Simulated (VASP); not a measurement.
# PbF2 in VASP: a series of runs

The runs below take PbF2 through single point, with PBE.

All numbers are computed with VASP 6.6.1; they aren't measurements. Logs are shortened: lines on timing, memory, paths and dates and some standing lists are left out, and cuts for length are marked.

## (1) The slab as given

The cell holds a slab with vacuum, 12 atoms: a = 7.830 Å, b = 4.052 Å, c = 16.713 Å, α = 90.00°, β = 90.00°, γ = 91.49°.

The cell was built by a generator and needn't be a form met in nature.

## (2) Single point, PBE

Input file INCAR:

```
SYSTEM = PbF2
ALGO = Fast
EDIFF = 1E-6
ENCUT = 520
GGA = PE
ISIF = 2
ISMEAR = 1
LASPH = .True.
LCHARG = .False.
LREAL = .False.
LWAVE = .False.
NBANDS = 68
NELM = 100
PREC = Accurate
SIGMA = 0.15
```

Input file KPOINTS:

```
k-points
0
Gamma
  2 4 1
  0 0 0
```

Input file POSCAR:

```
PbF2
1.0
   -7.8302680000      0.0000000000      0.0000000000
    0.1054260000      4.0510550000      0.0000000000
    0.0000000000      0.0000000000    -16.7134040000
Pb F
4 8
Direct
    0.9312118144      0.8235736123      0.7497829287
    0.0973938871      0.3173148723      0.9543965430
    0.4184227990      0.2764655133      0.7437968950
    0.6063646290      0.7932346019      0.9415587034
    0.9160927849      0.7537231659      0.9002937403
    0.1054051478      0.2654710933      0.7978278393
    0.3990979827      0.2760340208      0.9772386882
    0.5967700190      0.8552841173      0.7095393613
    0.1937872881      0.8464079110      0.6636377604
    0.8741739177      0.3696247027      0.6529536413
    0.6735538978      0.2861963118      0.8470856685
    0.3193648953      0.7359448341      0.8732381506
```

Potentials or basis: VASP PAW PBE potentials, release 64 (Pb_d, F).

On the command line:

```console
cat potpaw_PBE.64/Pb_d/POTCAR potpaw_PBE.64/F/POTCAR > POTCAR
mpirun -np 1 vasp_std > vasp.out
```

OUTCAR:

```text
SYSTEM = PbF2
   EDIFF = 1E-6
   ENCUT = 520
   GGA = PE
   ISIF = 2
   ISMEAR = 1
   LASPH = .True.
   LREAL = .False.
   NELM = 100
   PREC = Accurate

 ion  position               nearest neighbor table
   1  0.931  0.824  0.750-   6 2.36  10 2.48   9 2.51   5 2.53   8 2.71  10 2.79   6 2.79   4 4.09

   2  0.097  0.317  0.954-   7 2.40   5 2.47   6 2.63  12 2.75   5 2.81
   3  0.418  0.276  0.744-   8 2.31   6 2.61  11 2.64   8 2.76   9 2.79  12 2.97   4 4.13
   4  0.606  0.793  0.942-  12 2.53   5 2.53  11 2.59   7 2.64  11 2.65   7 2.68   1 4.09   3 4.13

   5  0.916  0.754  0.900-   2 2.47   4 2.53   1 2.53   2 2.81
   6  0.105  0.265  0.798-   1 2.36   3 2.61   2 2.63   1 2.79
   7  0.399  0.276  0.977-   2 2.40   4 2.64   4 2.68
   8  0.597  0.855  0.710-   3 2.31   1 2.71   3 2.76
   9  0.194  0.846  0.664-   1 2.51   3 2.79
  10  0.874  0.370  0.653-   1 2.48   1 2.79
  11  0.674  0.286  0.847-   4 2.59   3 2.64   4 2.65
  12  0.319  0.736  0.873-   4 2.53   2 2.75   3 2.97

  Warning from LATTYP: Monoclinic adjustment (A1->A3, A2->A1, A3->A2)!
  LATTYP: Found a simple monoclinic cell.
 ALAT       =     4.0524265884
 B/A-ratio  =     4.1242953167
 C/A-ratio  =     1.9322417888
 COS(beta)  =    -0.0260155237

  Lattice vectors:

 A1 = (   0.1054260000,   4.0510550000,   0.0000000000)
 A2 = (   0.0000000000,   0.0000000000, -16.7134040000)
 A3 = (  -7.8302680000,   0.0000000000,   0.0000000000)

Analysis of symmetry for initial positions (statically):
=====================================================================
 Subroutine PRICEL returns:
 Original cell was already a primitive cell.

 Routine SETGRP: Setting up the symmetry group for a
 simple monoclinic supercell.

 Subroutine GETGRP returns: Found  1 space group operations
 (whereof  1 operations were pure point group operations)
 out of a pool of  4 trial point group operations.

The static configuration has the point symmetry C_1 .

Analysis of symmetry for dynamics (positions and initial velocities):
=====================================================================
 Subroutine PRICEL returns:
 Original cell was already a primitive cell.

 Routine SETGRP: Setting up the symmetry group for a
 simple monoclinic supercell.

 Subroutine GETGRP returns: Found  1 space group operations
 (whereof  1 operations were pure point group operations)
[... 115 lines left out ...]
   NUPDOWN=      -1.0000    fix difference up-down
   EMIN   =  10.00;   EMAX   =-10.00  energy-range for DOS
   EFERMI =   0.00;   METHOD = LEGACY
   ISMEAR =     1;   SIGMA  =   0.15  broadening in eV -4-tet -1-fermi 0-gaus
   EFERMI_NEDOS =   21; number of points for ismear=-14 and -15
   IALGO  =     68    algorithm
   IMIX   =      4    mixing-type and parameters
     AMIX     =   0.40;   BMIX     =  1.00
     AMIX_MAG =   1.60;   BMIX_MAG =  1.00
  volume/ion in A,a.u.               =      44.18       298.14
  Fermi-wavevector in a.u.,A,eV,Ry     =   0.975014  1.842510 12.934415  0.950653
  Thomas-Fermi vector in A             =   2.105520
   LORBIT       =      0    0 simple, 1 ext, 2 COOP (PROOUT), +10 PAW based schemes
   GGA     = PE    functional components
   LHFCALC =     F    Hartree Fock is set to
   AEXX    =    0.0000 exact exchange contribution
   IVDW    =     0    specifies the selected vdW correction
   LEPSILON=     F    determine dielectric tensor
   LRPA    =     F    only Hartree local field effects (RPA)
 non-spin polarized calculation
 RMM-DIIS sequential band-by-band and
 Methfessel and Paxton  Order N= 1 SIGMA  =   0.15
  energy-cutoff  :      520.00
  volume of cell :      530.16
 maximum number of plane-waves:     14319
 NGX is ok and might be reduce to    60
   NGX = 29   NGY = 15   NGZ = 63

 number of electron     111.9999979 magnetization

 Free energy of the ion-electron system (eV)
  ---------------------------------------------------
  ext. energy  EPLUGINS =         0.00000000
  ---------------------------------------------------
  free energy    TOTEN  =       -52.71126605 eV

  energy without entropy =      -52.73364612  energy(sigma->0) =      -52.71872608

 E-fermi :  -1.8517     XC(G=0):  -4.5026

 val. band max:       -1.9477255162   @ k =   0.5000   0.5000   0.0000
 cond. band min:      -1.7247961907   @ k =   0.5000   0.5000   0.0000
 fundamental gap:      0.2229293255
 Fermi energy:        -1.8516777257

 k-point     1 :       0.0000    0.0000    0.0000
  band No.  band energies     occupation
      1     -25.8064      2.00000
      2     -25.3079      2.00000
      3     -24.6078      2.00000
      4     -24.3378      2.00000
      5     -24.1482      2.00000
      6     -22.9202      2.00000
[... 415 lines left out ...]
     67       4.3156      0.00000
     68       4.8177      0.00000

------------------------ aborting loop because EDIFF is reached ----------------------------------------

  FORCE on cell =-STRESS in cart. coord.  units (eV):
  Direction    XX          YY          ZZ          XY          YZ          ZX
  --------------------------------------------------------------------------------------
  -------------------------------------------------------------------------------------
  Total       -8.6987177     -6.1295747     -8.5439278      0.2783143     -0.4078924      1.2467890
  in kB      -26.2879151    -18.5238497    -25.8201331      0.8410783     -1.2326690      3.7678522
  external PRESSURE =     -23.5439660 kB  Pullay stress =       0.0000000 kB

 VOLUME and BASIS-vectors are now :
 -----------------------------------------------------------------------------
  energy-cutoff  :      520.00
  volume of cell :      530.16
      direct lattice vectors                 reciprocal lattice vectors
    -7.830268000  0.000000000  0.000000000    -0.127709550  0.003323556  0.000000000
     0.105426000  4.051055000  0.000000000     0.000000000  0.246849278  0.000000000
     0.000000000  0.000000000-16.713404000     0.000000000  0.000000000 -0.059832216

 POSITION                                       TOTAL-FORCE (eV/Angst)
 -----------------------------------------------------------------------------------
     -7.20481      3.33634    -12.53142         0.078169     -0.516894      3.819553
     -0.72917      1.28546    -15.95121        -1.079891      0.118210      2.434053
     -3.24722      1.11998    -12.43138         0.407978     -0.118391      1.563436
     -4.66437      3.21344    -15.73665         1.310649     -0.097745      1.601500
     -7.09379      3.05337    -15.04697        -0.375426      0.134143     -1.499013
     -0.79736      1.07544    -13.33442        -0.268846      0.576701     -1.803280
     -3.09594      1.11823    -16.33299        -0.187340     -0.106687     -0.496650
     -4.58270      3.46480    -11.85882         0.475883     -0.267544     -0.655726
     -1.42817      3.42884    -11.09165        -0.271278      0.242265     -1.459737
     -6.80605      1.49737    -10.91308        -0.137731      0.012201     -1.462496
     -5.24393      1.15940    -14.15769         0.532565     -0.115552     -1.332871
     -2.42312      2.98135    -14.59478        -0.484734      0.139293     -0.708769
 -----------------------------------------------------------------------------------
    total drift:                                0.001669      0.000689     -0.000197

  FREE ENERGIE OF THE ION-ELECTRON SYSTEM (eV)
  ---------------------------------------------------
  free  energy   TOTEN  =       -52.7112660549 eV

  energy  without entropy=      -52.7336461202  energy(sigma->0) =      -52.71872608
```

OSZICAR:

```text
N       E                     dE             d eps       ncg     rms          rms(c)
DAV:   1     0.136105814185E+04    0.13611E+04   -0.51405E+04   816   0.149E+03
DAV:   2     0.167765711118E+03   -0.11933E+04   -0.11347E+04   940   0.422E+02
DAV:   3    -0.543093935830E+02   -0.22208E+03   -0.21741E+03  1060   0.213E+02
DAV:   4    -0.646587741180E+02   -0.10349E+02   -0.10273E+02   956   0.543E+01
[... 19 lines left out ...]
RMM:  24    -0.527112567988E+02   -0.11414E-04   -0.21543E-06   693   0.548E-03    0.141E-03
RMM:  25    -0.527112618353E+02   -0.50365E-05   -0.99388E-07   634   0.446E-03    0.618E-04
RMM:  26    -0.527112644413E+02   -0.26059E-05   -0.60597E-07   557   0.377E-03    0.736E-04
RMM:  27    -0.527112654637E+02   -0.10224E-05   -0.45389E-07   477   0.338E-03    0.188E-04
RMM:  28    -0.527112660549E+02   -0.59115E-06   -0.38454E-07   480   0.313E-03
   1 F= -.52711266E+02 E0= -.52718726E+02  d E =0.223801E-01
```

stdout:

```text
POSCAR found type information on POSCAR PbF
 POSCAR found :  2 types and      12 ions
 scaLAPACK will be used
 LDA part: xc-table for (Slater+PW92), standard interpolation
 POSCAR, INCAR and KPOINTS ok, starting setup
 FFT: planning ... GRIDC
 FFT: planning ... GRID_SOFT
 FFT: planning ... GRID
 WAVECAR not read
 entering main loop
```

Wall time 4.7 min (1 thread of Intel Xeon Platinum 8559C (Emerald Rapids), shared host); peak memory 0.58 GiB.

What came out:

```
Free energy            : -52.7113 eV
Largest force          : 3.855 eV/Å
Band gap on the k mesh : 0.22 eV, direct
```

Forces on the atoms (eV/Å):
```
Pb   0.078 -0.517  3.820
Pb  -1.080  0.118  2.434
Pb   0.408 -0.118  1.563
Pb   1.311 -0.098  1.601
F   -0.375  0.134 -1.499
F   -0.269  0.577 -1.803
F   -0.187 -0.107 -0.497
F    0.476 -0.268 -0.656
F   -0.271  0.242 -1.460
F   -0.138  0.012 -1.462
F    0.533 -0.116 -1.333
F   -0.485  0.139 -0.709
```

Levels at points of the mesh, in eV from the valence-band top:
| k point | band 52 | band 53 | band 54 | band 55 | band 56 | band 57 | band 58 | band 59 | band 60 | band 61 |
| --- | --- | --- | --- | --- | --- | --- | --- | --- | --- | --- |
| (0.00, 0.00, 0.00) | -0.77 | -0.67 | -0.47 | -0.09 | -0.04 | 0.44 | 1.05 | 1.43 | 3.15 | 3.39 |
| (0.50, 0.00, 0.00) | -0.80 | -0.68 | -0.45 | -0.06 | -0.01 | 0.61 | 1.10 | 1.91 | 2.40 | 3.15 |
| (0.00, 0.50, 0.00) | -0.79 | -0.74 | -0.57 | -0.17 | -0.02 | 0.25 | 1.08 | 1.74 | 1.90 | 2.78 |
| (0.50, 0.50, 0.00) | -0.81 | -0.77 | -0.52 | -0.18 | 0.00 | 0.22 | 0.71 | 1.73 | 1.95 | 3.46 |

Caveat: spin-orbit coupling is left out, which as a rule narrows the gap of such compounds by several tenths of an eV.

## (3) Single point, PBE

Input file INCAR:

```
PREC     = Accurate       # precision mode
ENCUT    = 520            # plane-wave cutoff, eV
EDIFF    = 1E-7           # SCF threshold, eV
ISMEAR   = 1              # smearing method
SIGMA    = 0.15           # smearing width, eV
LREAL    = False          # projectors in reciprocal space
LASPH    = True           # aspherical terms in the spheres
NELM     = 100            # most SCF steps
ALGO     = Fast           # electronic algorithm
ISIF     = 2              # what is computed and relaxed
LWAVE    = False          # write WAVECAR
LCHARG   = True           # write CHGCAR
GGA      = PE             # functional
LELF     = True           # ELF
LVHAR    = True         
NBANDS   = 68             # bands
```

Input file KPOINTS:

```
Automatic mesh
0
Gamma
  2 4 1
```

Input file POSCAR:

```
PbF2
1.0
   -7.8302680000      0.0000000000      0.0000000000
    0.1054260000      4.0510550000      0.0000000000
    0.0000000000      0.0000000000    -16.7134040000
Pb F
4 8
Direct
    0.9325691354      0.8227691305      0.7423898208
    0.1017977308      0.3151643214      0.9490805703
    0.4149589446      0.2758972663      0.7406428996
    0.6052590258      0.7970555818      0.9417685948
    0.9210015913      0.7263700443      0.9290539498
    0.1223010164      0.3172057649      0.8280289282
    0.3978548830      0.2641887113      0.9906013162
    0.5671607903      0.8499894472      0.7256699473
    0.1976440276      0.8110684748      0.6893300730
    0.8910264831      0.3912901701      0.6776008047
    0.6330680932      0.2742191849      0.8705772923
    0.3351916395      0.7511085384      0.8816689287
```

Potentials or basis: VASP PAW PBE potentials, release 64 (Pb_d, F).

On the command line:

```console
cat potpaw_PBE.64/Pb_d/POTCAR potpaw_PBE.64/F/POTCAR > POTCAR
mpirun -np 1 vasp_std > vasp.out
```

Wall time 4.2 min (1 thread of Intel Xeon Platinum 8559C (Emerald Rapids), shared host); peak memory 0.59 GiB.

The run converged. Its results:

| Property | Result |
| --- | --- |
| Free energy | -54.6818 eV |
| Largest force | 2.748 eV/Å |
| Band gap on the k mesh | 3.72 eV, indirect (least direct gap 3.79 eV) |

Forces in eV/Å, atoms in the order of the input:
```
Pb  -0.313  1.366 -0.740
Pb  -1.338 -0.697 -2.297
Pb   1.256  0.878 -0.555
Pb   1.779 -0.306 -0.769
F    0.121  0.919  0.175
F    0.140 -0.301  2.512
F   -0.210  0.028 -0.307
F   -0.987 -1.138  0.166
F   -0.315  0.346 -0.162
F    0.355 -1.644  0.898
F   -0.198  0.336  0.937
F   -0.291  0.211  0.142
```

Levels at points of the mesh, in eV from the valence-band top:
```tsv
k point	band 54	band 55	band 56	band 57	band 58	band 59
(0.00, 0.00, 0.00)	-0.68	-0.63	-0.07	3.72	4.18	4.50
(0.50, 0.00, 0.00)	-0.67	-0.60	-0.54	3.91	4.21	4.52
(0.00, 0.50, 0.00)	-0.39	-0.30	-0.16	4.18	4.40	5.00
(0.50, 0.50, 0.00)	-0.33	-0.26	-0.14	4.11	4.42	4.62
```

Caveat: spin-orbit coupling is left out, which as a rule narrows the gap of such compounds by several tenths of an eV. PBE gaps usually lie below the measured ones, often by a third to a half.

[end of part 1 of 2]
